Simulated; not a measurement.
## Y₂N: rattling a relaxed structure

All numbers below come from DFT PBE, scalar-relativistic, plane waves, PAW. Settings: cutoff 420 eV, Γ-centred mesh 8×8×8 on the computed 6-atom cell, Gaussian smearing of 0.10 eV; no spin polarisation.

The cell below (6 atoms, Pn-3m (No. 224)) is relaxed within its symmetry. It is a trial structure, and others of Y₂N can lie lower.

```xyz
6
Lattice="5.2568 0.0000 0.0000 0.0000 5.2568 0.0000 0.0000 0.0000 5.2568" Properties=species:S:1:pos:R:3 pbc="T T T"
Y     1.3142    1.3142    1.3142
Y     1.3142    3.9426    3.9426
Y     3.9426    3.9426    1.3142
Y     3.9426    1.3142    3.9426
N     0.0000    0.0000    0.0000
N     2.6284    2.6284    2.6284
```

For the test it was strained at random by about 1.5 %, the atoms were moved at random (σ = 0.05 Å), and all was relaxed without symmetry on a coarse k mesh with 0.1 eV smearing.

For metals, differences of a few meV/atom aren't resolved.

Is the structure stable against such a distortion?

It returns to Pn-3m (No. 224), within 1 meV/atom of the start's energy. So it is a local minimum, stable against the distortions that fit this cell and this draw; softer or longer ones aren't excluded.

Cost: 3 runs of about 3.1 core-minutes in all, on Intel Xeon Platinum 8259CL (Skylake/Cascade Lake) (shared hosts).